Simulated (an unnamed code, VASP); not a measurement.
**SiC in two plane-wave programs**

Aim: how closely do two programs agree when they are given the same cell, functional and k mesh? The cell is taken from a series of runs on this material, whose earlier steps may have relaxed, scaled, displaced or heated it; both programs get it as it stands.

Program: the unnamed code. Level of theory: plane waves, with VASP 6.6.1 beside it; LDA. Results are calculated unless marked as measured.

### 1. The starting structure

The cell holds 2 atoms: 1 Si and 1 C. Cell: a = 3.095 Å, b = 3.095 Å, c = 16.000 Å, α = 90.0°, β = 90.0°, γ = 120.0°. It derives from SiC. Vacuum lies along c.

### 2. VASP: single point, LDA

A single point takes one fixed geometry, so differences don't come from the geometry; what else differs is listed under the comparison.

Lines of VASP's logs that name or quote its potential files are left out.

INCAR reads:

```
SYSTEM = SiC
PREC = Accurate
ENCUT = 520
EDIFF = 1E-06
NELM = 120
ISMEAR = -1
SIGMA = 0.03
LREAL = .FALSE.
ALGO = Normal
GGA = CA
NBANDS = 10
LORBIT = 11
LWAVE = .FALSE.
LCHARG = .FALSE.
ISIF = 2
LASPH = .TRUE.
GGA_COMPAT = .FALSE.
EFERMI = MIDGAP
```

POSCAR reads:

```
SiC
1.0
    3.0950000000      0.0000000000      0.0000000000
   -1.5475000000      2.6803486247      0.0000000000
    0.0000000000      0.0000000000     16.0000000000
Si C
1 1
Direct
    0.3333333333      0.6666666667      0.5000000000
    0.6666666667      0.3333333333      0.5000000000
```

KPOINTS reads:

```
Automatic mesh
0
Gamma
24 24 1
0 0 0
```

The projector-augmented-wave data sets are Si and C (LDA family, release 64).

Command:

```
$ mpirun -np 1 vasp_std
```

Numbers of over 12 decimals in the logs are rounded to 6 here.

Output:

```text
[banner, memory and clock lines left out]
running    1 mpi-ranks, on    1 nodes
 distrk:  each k-point on    1 cores,    1 groups
 distr:  one band on    1 cores,    1 groups

 POSCAR found type information on POSCAR SiC
 POSCAR found :  2 types and       2 ions
 LDA part: xc-table for (Slater(with rela. corr.)+CA(PZ))
 , standard interpolation
 POSCAR, INCAR and KPOINTS ok, starting setup
 FFT: planning ... GRIDC
 FFT: planning ... GRID_SOFT
 FFT: planning ... GRID
 WAVECAR not read
 entering main loop
       N       E                     dE             d eps       ncg     rms          rms(c)
DAV:   1     0.429261975865E+02    0.42926E+02   -0.28082E+03  1220   0.549E+02
DAV:   2    -0.120545622038E+02   -0.54981E+02   -0.50453E+02  1654   0.111E+02
DAV:   3    -0.182693604502E+02   -0.62148E+01   -0.62019E+01  1742   0.435E+01
DAV:   4    -0.183783172975E+02   -0.10896E+00   -0.10892E+00  1734   0.686E+00
DAV:   5    -0.183792578716E+02   -0.94057E-03   -0.94054E-03  1864   0.592E-01    0.997E+00
DAV:   6    -0.155260559415E+02    0.28532E+01   -0.14089E+01  1474   0.159E+01    0.382E+00
DAV:   7    -0.154098612696E+02    0.11619E+00   -0.31819E-01  1848   0.339E+00    0.196E+00
DAV:   8    -0.153460355485E+02    0.63826E-01   -0.80480E-02  1794   0.153E+00    0.368E-01
DAV:   9    -0.153404316853E+02    0.56039E-02   -0.62699E-03  1880   0.392E-01    0.185E-01
DAV:  10    -0.153374424578E+02    0.29892E-02   -0.32846E-03  1600   0.226E-01    0.906E-02
DAV:  11    -0.153375749679E+02   -0.13251E-03   -0.16809E-04  1668   0.684E-02    0.708E-02
DAV:  12    -0.153380082177E+02   -0.43325E-03   -0.11170E-03  1362   0.130E-01    0.366E-02
DAV:  13    -0.153380347544E+02   -0.26537E-04   -0.77701E-05  1588   0.366E-02    0.332E-02
DAV:  14    -0.153385766338E+02   -0.54188E-03   -0.13221E-04  1450   0.466E-02    0.250E-02
DAV:  15    -0.153387461248E+02   -0.16949E-03   -0.12091E-05  1652   0.137E-02    0.146E-02
DAV:  16    -0.153390307443E+02   -0.28462E-03   -0.60577E-05  1500   0.312E-02    0.157E-02
DAV:  17    -0.153390649866E+02   -0.34242E-04   -0.57654E-06  1646   0.108E-02    0.503E-03
DAV:  18    -0.153390952431E+02   -0.30257E-04   -0.36547E-06  1432   0.930E-03    0.901E-03
DAV:  19    -0.153391001326E+02   -0.48895E-05   -0.10021E-06  1544   0.483E-03    0.317E-03
DAV:  20    -0.153391006838E+02   -0.55119E-06   -0.13709E-07  1702   0.204E-03
   1 F= -.15339101E+02 E0= -.15339101E+02  d E =-.614267E-19
```

Hardware: 1 MPI rank of Intel Xeon Platinum 8488C (Sapphire Rapids), shared host.

From OUTCAR (step 2):

```text
ion  position               nearest neighbor table
   1  0.333  0.667  0.500-   2 1.79   2 1.79   2 1.79
   2  0.667  0.333  0.500-   1 1.79   1 1.79   1 1.79

  LATTYP: Found a hexagonal cell.
 ALAT       =     3.0950000000
 C/A-ratio  =     5.1696284330

 Subroutine GETGRP returns: Found 12 space group operations
 (whereof 12 operations were pure point group operations)

The static configuration has the point symmetry D_3h.

 Found     61 irreducible k-points:

   k-points           NKPTS =     61   k-points in BZ     NKDIM =     61   number of bands    NBANDS=     10

   dimension x,y,z NGX =    24 NGY =   24 NGZ =  120
   dimension x,y,z NGXF=    48 NGYF=   48 NGZF=  240

   ENCUT  =  520.0 eV  38.22 Ry    6.18 a.u.   5.75  5.75 29.75*2*pi/ulx,y,z

   NELECT =       8.0000    total number of electrons

 k-points in reciprocal lattice and weights: Automatic mesh
   0.00000000  0.00000000  0.00000000       0.002
   0.04166667  0.00000000  0.00000000       0.010
   0.08333333  0.00000000  0.00000000       0.010
   0.12500000  0.00000000  0.00000000       0.010
   0.16666667  0.00000000  0.00000000       0.010
   0.20833333  0.00000000  0.00000000       0.010
   0.25000000  0.00000000  0.00000000       0.010
   0.29166667  0.00000000  0.00000000       0.010
   0.33333333  0.00000000  0.00000000       0.010
[...]
0.33333333  0.29166667  0.00000000       0.021
   0.33333333  0.33333333  0.00000000       0.003

 average (electrostatic) potential at core
       1 -93.4280       2 -60.5194

 E-fermi :  -1.9499

 k-point     1 :       0.0000    0.0000    0.0000
  band No.  band energies     occupation
      1     -16.7561      2.00000
      2      -6.9795      2.00000
      3      -4.5191      2.00000
      4      -4.5191      2.00000
      5      -0.1062      0.00000
      6       1.8139      0.00000
      7       2.1867      0.00000
      8       3.2819      0.00000
      9       3.8630      0.00000
    ...

 k-point     2 :       0.0417    0.0000    0.0000
  band No.  band energies     occupation
      1     -16.7274      2.00000
      2      -6.9495      2.00000
      3      -4.6488      2.00000
      4      -4.5544      2.00000
      5      -0.0565      0.00000
      6       1.8446      0.00000
      7       2.2266      0.00000
      8       3.3300      0.00000
      9       3.8832      0.00000
    ...

 k-point     3 :       0.0833    0.0000    0.0000
  band No.  band energies     occupation
      1     -16.6415      2.00000
      2      -6.8595      2.00000
      3      -5.0116      2.00000
      4      -4.6550      2.00000
      5       0.0799      0.00000
      6       1.9352      0.00000
      7       2.3408      0.00000
      8       3.4122      0.00000
      9       3.9360      0.00000
    ...

  Total       -1.0767013     -1.0767013     -0.0066139      0.0000000     -0.0000000     -0.0000000
  in kB      -12.9967245    -12.9967245     -0.0798358      0.0000000     -0.0000000     -0.0000000
  external PRESSURE =      -8.6910949 kB  Pullay stress =       0.0000000 kB

  energy-cutoff  :      520.00
  volume of cell :      132.73
      direct lattice vectors                 reciprocal lattice vectors
     3.095000000  0.000000000  0.000000000     0.323101777  0.186542898  0.000000000
    -1.547500000  2.680348625  0.000000000     0.000000000  0.373085796  0.000000000
     0.000000000  0.000000000 16.000000000     0.000000000  0.000000000  0.062500000

 POSITION                                       TOTAL-FORCE (eV/Angst)
 -----------------------------------------------------------------------------------
     -0.00000      1.78690      8.00000        -0.000000      0.000000      0.000000
      1.54750      0.89345      8.00000         0.000000      0.000000      0.000000
 -----------------------------------------------------------------------------------
    total drift:                                0.000000     -0.000000      0.000000

  FREE ENERGIE OF THE ION-ELECTRON SYSTEM (eV)
  ---------------------------------------------------
  free  energy   TOTEN  =       -15.3391006838 eV

  energy  without entropy=      -15.3391006838  energy(sigma->0) =      -15.33910068

 total charge
# of ion       s       p       d       tot
------------------------------------------
    1        0.743   0.989   0.000   1.731
    2        0.838   1.691   0.000   2.530
--------------------------------------------------
tot          1.581   2.680   0.000   4.261

[... 3 further parts left out ...]
```

### 3. The unnamed code: single point, LDA

The unnamed code runs on its default PAW (the set named soft_2) files.

The same cell, functional (in two slightly different forms), mesh and smearing now go to the unnamed code, which takes its cutoff from its data sets.

input.yaml reads:

```yaml
crystal:
  lattice:
    - [3.095, 0.0, 0.0]
    - [-1.5475, 2.6803486247, 0.0]
    - [0.0, 0.0, 16.0]
  atoms:
    - { symbol: Si, position: [0.3333333333, 0.6666666667, 0.5] }
    - { symbol: C, position: [0.6666666667, 0.3333333333, 0.5] }
kpoints:
  mp_grid: { grid: [24, 24, 1] }
  band_path:
    path:
      - [0.3333333333333, 0.3333333333333, 0.0]
      - [0.0, 0.0, 0.0]
      - [0.5, 0.0, 0.0]
      - [0.3333333333333, 0.3333333333333, 0.0]
    npoints: 20
scf:
  occupations: { method: fermi_dirac, width: 0.03 }
  n_extra_bands: 8
hamiltonian:
  xc: lda
  pseudopotentials: { kind: paw }
output:
  forces: true
  write_potential: true
  volumetric_format: []
  efg: { contact_densities: true }
  dos:
    projected: true
    de: 0.05
    e_range: [-30, 12]
    method: { smearing: { sigma: 0.1, scheme: gaussian } }
  fatbands: true
```

Command:

```
$ dft run input.yaml --threads 8 --pin off --max-ram 12288MiB --backend cpu --events-out ev --progress --plain --runs-dir out
```

Output:

```text
scf.n_extra_bands = 8 over 4 filled bands (N_el = 8.0): the run solves 12 bands
Engine: dft, aarch64-unknown-linux-gnu
Pseudopotentials: kind: paw
Pseudopotential: Si, paw, valence charge 4, recommended cutoff 420 eV (normal), Si.paw
Pseudopotential: C, paw, valence charge 4, recommended cutoff 420 eV (normal), C.paw
Functional definition: SPW92
  exchange = slater_x
  correlation = pw_c
Crystal: 2 atoms, lattice volume = 132.731 Å³
Basis set: ecut = 420 eV, 2573 PW (Γ)
Bands: 12, of which v1, the nominal top of the filled ones, is band 4 counted from 1 (3 counted from 0)
Symmetry: 12 space group operations
Space group: P-6m2 (ITA 187), of the structure as read, at distance tolerance 5.1e-5 Å
k-points: 61 of 576 (time reversal used)
Non-local potential: Si, projectors of the file, l = 0: 2, l = 1: 2, l = 2: 2
Non-local potential: C, projectors of the file, l = 0: 2, l = 1: 2, l = 2: 1
PAW form: soft (Blöchl's): semilocal exchange-correlation on the pseudo side does not see the compensation charge
PAW frozen core: Si, regenerated for the run's functional, and the local potential with it (the file was generated under x = pbe(κ = 0.804, μ = 0.219515), c = pbe(β = 0.066725))
PAW frozen core: C, regenerated for the run's functional, and the local potential with it (the file was generated under x = pbe(κ = 0.804, μ = 0.219515), c = pbe(β = 0.066725))
PAW one-centre angular grid: Si, 110 points (default); XC on 64 Gauss nodes
PAW one-centre angular grid: C, 110 points (default); XC on 64 Gauss nodes
Initial density: superposition of atomic densities (neutral atoms: chi_scale 0, normalization atom), corrected by the library's trained network
Initial wavefunctions: pseudopotential atomic-orbital guess
Functional: x = slater, c = lda
SCF iter   1: F=—  HF=-850.900740 eV  |F-HF|=—  |Δ(HF+E_count)|=         —  Δρ=3.17e-3  dr2=1.41e-2  ethr=1.77e-3  ⟨swp⟩=7.2  Hψ=6104  notcnv=0  defer=8
preconditioner: auto → none  [insulator: Δε(μ)=2.409 eV  Ē_g=13.112 eV  σ=0.030 eV  W_gap=1.00  n_scr=8 (ndim 8)  ℏωp=9.1 eV  f_vac=0.705  D(μ)=0.00/eV (n_scr^D=0)  ε∞_Penn≈1.5]
SCF iter   2: F=—  HF=-850.899131 eV  |F-HF|=—  |Δ(HF+E_count)|=   1.61e-3  Δρ=1.68e-3  dr2=3.19e-3  ethr=1.76e-4  ⟨swp⟩=2.7  Hψ=1743  notcnv=0  defer=149
SCF iter   3: F=—  HF=-850.898565 eV  |F-HF|=—  |Δ(HF+E_count)|=   5.66e-4  Δρ=6.49e-4  dr2=3.52e-4  ethr=3.98e-5  ⟨swp⟩=2.5  Hψ=1110  notcnv=0  defer=150
SCF iter   4: F=—  HF=-850.898668 eV  |F-HF|=—  |Δ(HF+E_count)|=   1.04e-4  Δρ=2.05e-4  dr2=3.39e-5  ethr=4.40e-6  ⟨swp⟩=2.8  Hψ=982  notcnv=0  defer=150
SCF iter   5: F=—  HF=-850.898694 eV  |F-HF|=—  |Δ(HF+E_count)|=   2.60e-5  Δρ=2.72e-5  dr2=5.65e-7  ethr=4.24e-7  ⟨swp⟩=2.7  Hψ=1045  notcnv=0  defer=150
iter 6 met the thresholds in force, and the SCF goes on: an eigenvalue changes by 10.18 meV, over its tolerance of 10.00 meV (output.eigenvalues, Limitations)
SCF iter   6: F=-850.898696 eV  HF=-850.898696 eV  |F-HF|=1.99e-8  |Δ(HF+E_count)|=   1.23e-6  Δρ=2.13e-6  dr2=2.65e-9  ethr=1.25e-9  ⟨swp⟩=17.0  Hψ=6267  notcnv=0
SCF iter   7: F=-850.898696 eV  HF=-850.898696 eV  |F-HF|=2.55e-11  |Δ(HF+E_count)|=   2.01e-8  Δρ=1.26e-7  dr2=2.46e-11  ethr=3.31e-11  ⟨swp⟩=9.8  Hψ=4306  notcnv=0
SCF 1 converged in 7 iterations: F = -850.898696 eV  dr2 = 2.46e-11
  greatest PAW one-centre occupation: 0.645 electrons in one spin orbital (limit 2), on the Si atom at site 0 (counted from 0), in its partial waves of l = 0
NSCF: frozen V_eff on 61 k-points
WARN: The output density's exchange-correlation potential varies sharply where the density is thin. Do not read a vacuum level from v_tot or v_xc, or from such a field of the output density. On a cell that repeats whose density bears no net charge and no dipole along the vacuum's axis use v_es (v_loc + v_h of the components); under efield.dipole_correction with no amplitude use v_es + v_field, which holds any externa [...]
SCF converged after 7 iterations
an eigenvalue changed by more than its tolerance at an iteration that met the thresholds in force, so the SCF went on 1 time: the last check found none over its tolerance
Free energy (F): -850.898696 eV
Harris-Foulkes:  -850.898696 eV  (|F-HF|=2.55e-11)
Internal energy: -850.898696 eV  (E = F + TS)
E sigma→0 (E₀):  -850.898696 eV
Fermi energy:    -1.771870 eV
--- Per-component energies (eV) ---
  E_band       = -68.594475
  E_kinetic    = 131.452589
  E_local      = -1580.270172  (includes V_loc(G=0)·N_el)
  E_nonlocal   = 54.770808
  E_hartree    = 721.022773
  E_xc         = -102.314934
  E_vxc        = -106.195828  (∫ρ·V_xc dr)
  E_paw        = -577.928062  (= ΣΔE_a)
  E_vpaw       = -10.397348  (= ΣTr[D̂ρ^β])
  E_aug_tail   = 0.000015  (compensation charges beyond the density's cutoff)
  E_ewald      = 502.221123
  E_core_change = 0.147163  (= ΣΔE_core)
  E_smearing   = -0.000000  (= −TS)
  E_closure    = -0.000000  (closes the sum)
  Σ components = -850.898696   (vs F -850.898696, Δ=0.00e0)
--- Forces (eV/Å), atoms counted from 1 ---
  atom   1  Si     0.00000000    -0.00000000     0.00000000
  atom   2  C      0.00000000     0.00000000     0.00000000
  max |Σ_I F_I| component: 7.40e-17 eV/Å
--- PAW observables at the nuclei: V_zz in 10²¹ V/m², potentials from the cell's mean, atoms counted from 1 ---
  atom   1  Si V_zz =   +10.917791   η = 0.0000   by run symmetry: allowed
            electrostatic potential = -1349.024843 V   contact ρ = 12689.777483 e/Å³
  atom   2  C  V_zz =    +0.702192   η = 0.0000   by run symmetry: allowed
            electrostatic potential = -405.124189 V   contact ρ = 850.781998 e/Å³
--- Band table (eV; the first three rows and the last of 61) ---
  k-point 0: bands = [-16.5774, -6.7850, -4.3328, -4.3328, 0.0823, 1.9863, 2.3606, 3.4753, ... 4 higher]
  k-point 1: bands = [-16.5487, -6.7550, -4.4629, -4.3682, 0.1321, 2.0172, 2.4008, 3.5237, ... 4 higher]
  k-point 2: bands = [-16.4628, -6.6650, -4.8262, -4.4690, 0.2688, 2.1082, 2.5154, 3.6064, ... 4 higher]
  k-point 60: bands = [-12.9603, -10.2688, -8.6855, -2.9939, -0.4813, 3.7856, 4.1574, 5.6537, ... 4 higher]
```

Wall time 5.5 s (8 threads of Arm Neoverse N1, shared host); peak memory 0.56 GiB.

The column dr2 measures how far the density is from self-consistency, as an energy; F and HF (Harris–Foulkes) agree once it is small.

### 4. Differences

Known differences besides the potentials themselves: the two LDA forms differ slightly; the cutoff is 420 eV in the unnamed code and 520 eV in VASP; VASP's log shows a relativistic correction to its local exchange, the unnamed code's none. Total energies have different zeros and are not compared.

The two programs side by side:

```csv
quantity,unnamed code,VASP,difference
gap on the k mesh (eV),2.479,2.466,+0.013
```

A gap on the mesh is an upper bound, since the band edges may lie between its points. Where the cell holds vacuum, a pressure given here is an average over it and none of the material.

### 5. What came out

* difference in gap on the k mesh (single point, LDA): 0.013 eV

What this shows: The difference in gap on the k mesh is 0.013 eV (single point, LDA), within the 0.08 eV picked in this series as the mark of a large difference. How closely two codes agree says nothing of how well the functional describes the real material.

[Lines on the potential files, build, host, timing and source positions are cut from VASP's logs without a mark.]

[Logs are printed without paths, hosts, clocks, repeated set-up lines and the standing remarks that a program may print on its own settings, such as how far it seeks lower states.]

[Hosts, paths, dates, database ids (printed as entryN), source tags and the programs' standing remarks are cut or masked in the printed files.]

[VASP runs that did not converge can be left out without a line of their own.]
